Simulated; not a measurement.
# Which arrangement of a defect in monoclinic HfO2 is lowest?

Calculated with an electronic-structure code (density functional theory, PAW, plane waves); no spin–orbit coupling unless a column names it. Supercell Hf32O63C, charge 0, a = 10.192 Å, b = 10.353 Å, c = 10.541 Å, α = 90.00°, β = 99.61°, γ = 90.00°, the single k point (¼, ¼, ¼) without its symmetry partners. All starts hold the same atoms, so total energies compare directly. Each was relaxed with PBEsol in a fixed cell; other functionals are single points on PBEsol atoms.

Starts (places in fractions of the cell):
- start 1: C started on an O site at (0.464, 0.419, 0.580)
- start 2: C started on an O site at (0.276, 0.629, 0.510)

**Question.** Which start is likely to end lowest, and by about how much?

**Answer.** PBEsol: start 1, by 0.29 eV over the next; HSE06: start 1, by 0.62 eV over the next.

```
  start  PBEsol energy above the lowest (eV)  HSE06 energy above the lowest (eV)  moment (μB; PBEsol, HSE06)       nearest atoms at the end (Å)
start 1                                 0.00                                0.00                    2.0; 2.0  Hf 2.14, Hf 2.17, Hf 2.32, O 2.59
start 2                                 0.29                                0.62                 0 (no spin)  O 1.65, Hf 2.12, Hf 2.18, Hf 2.25
```

The functionals agree on the lowest. By HSE06 the Boltzmann weight of the second against the lowest is about 0.0007 at 1000 K, before site counts and vibrations. Start 2 ran without spin and the others with it, so the order mixes two treatments.

Nearest atoms count from the first placed atom, else from the first vacant site. Each end is a point of small forces, not tested as a minimum, and a lower structure may exist that no start reached.

Timing: 4 timed runs behind this (inputs of 96 atoms) took 9.5 s to 1.7 min of wall time each, on one NVIDIA GB200 or GB300 GPU, with 8 threads of Arm Neoverse V2. Among them: PBEsol relaxation, 9.5 s on one NVIDIA GB200 GPU, with 8 threads; HSE06 single point (2 runs), 83 s to 1.7 min each on one NVIDIA GB200 or GB300 GPU, with 8 threads. The times give a sense of scale, and aren't a controlled comparison. The hosts were shared with other jobs. The program was a development build.
